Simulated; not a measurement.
All numbers below come from an electronic-structure code, DFT PBE, scalar-relativistic, plane waves, PAW. Each cell gets a short relaxation within its symmetry: 420 eV, a coarse mesh through Γ, smearing of 0.2 eV, at most 16 steps to 0.08 eV/Å and 0.8 GPa. Magnetic atoms start with parallel moments. Energies are free energies per atom, good to about 0.1 eV/atom between metallic cells, end volumes are rough, and groups of ends are read at 0.1 Å.

Two unrelaxed guesses for MnAs:

A.

```
Mn As
1.0
     1.78968   -3.03749    0.00000
     1.78968    3.03749    0.00000
     0.00000    0.00000    5.47773
Mn As
2 2
Direct
  0.00000 0.00000 0.00000
  0.00000 0.00000 0.50000
  0.65000 0.35000 0.25000
  0.35000 0.65000 0.75000
```

B.

```
Mn As
1.0
     1.77911   -5.10681    0.00000
     1.77911    5.10681    0.00000
     0.00000    0.00000    4.25137
Mn As
2 2
Direct
  0.36476 0.63524 0.75000
  0.63524 0.36476 0.25000
  0.08804 0.91196 0.75000
  0.91196 0.08804 0.25000
```

Task: Which is lower as given, and which after relaxing?

Result: As given, A is lower by 0.45 eV/atom. Relaxed, A is lower by 0.19 eV/atom, so the order holds. A goes from Cmcm at 14.9 Å³/atom to P6_3/mmc at 16.0 Å³/atom and gains 0.04 eV/atom. B goes from Cmcm at 19.3 Å³/atom to Cmcm at 14.8 Å³/atom and gains 0.31 eV/atom. The closest pair in A goes from Mn–As at 2.43 Å to Mn–As at 2.52 Å. The closest pair in B goes from As–As at 2.78 Å to Mn–Mn at 2.54 Å. At the end: counting As atoms around Mn (those within 1.25 times the shortest such distance or 1.15 times the sum of covalent radii), A has Mn 6 and B has Mn 7.

Other magnetic orders may lie lower.

Time and hardware: of two of the runs behind this (PBE cell relaxation; inputs of 4 atoms), the shorter took 94 s of wall time and the longer 4.8 min, on one thread of Intel Xeon at 2.5 GHz (Skylake/Cascade Lake). Launch command: `dft run input.yaml --threads 1 --pin off --max-ram 2560MiB --backend cpu --events-out ev --progress --plain --runs-dir out`. The hosts were shared, so the times are rough. The program was a development build.
